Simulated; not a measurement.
Put Hg2O in P-4m2 (No. 115): Hg on 2g; O on 1a. The guess for Hg2O was made by a generator: ordered vacancies on the anion sites of zinc blende (occupants of the shared sites, in ratio, O: 1, vacant: 1).

Level of theory: DFT PBE, scalar-relativistic, plane waves, PAW. Cutoff 420 eV, Γ-centred mesh, Gaussian smearing, no spin polarisation.

The zero of energy is the elements' standard structures at the same level (O₂ as a molecule); no fitted shifts are applied. The references include crystalline Hg.

Question: Predict the relaxed structure.

Answer:

Space group P-4m2 (No. 115). a = 3.470 Å, b = 3.470 Å, c = 4.820 Å, α = 90.00°, β = 90.00°, γ = 90.00°
| atom | site | symmetry | x | y | z |
| --- | --- | --- | --- | --- | --- |
| Hg | 2g | 2mm. | 0.5000 | 0.0000 | 0.6857 |
| O | 1a | -4m2 | 0.0000 | 0.0000 | 0.0000 |

Hg is surrounded by 2 O at 2.30 Å; O is surrounded by 4 Hg at 2.30 Å. Another local minimum with the same sites may exist.

Question: And its energy and gap?

Answer: The energy over the elements is −0.08 eV/atom and the gap on the 14×14×10 mesh of the 3-atom cell is 0 eV (a metal). Whether it is stable depends on the other phases of the system, which aren't compared here.

The last run used Gaussian smearing of 0.10 eV. These runs have no spin–orbit coupling, which can matter for Hg. Symmetry constrained the relaxation, so the result can be a saddle point.

Wall-clock times with 3 atoms in the input, where recorded: PBE single point, 2.9 s; PBE cell relaxation (2 runs), 20 s to 2.1 min each. They ran on one thread of Arm Neoverse V2. The times give a sense of scale, and aren't a controlled comparison. The hosts were shared, so the times are rough. The program was a development build.
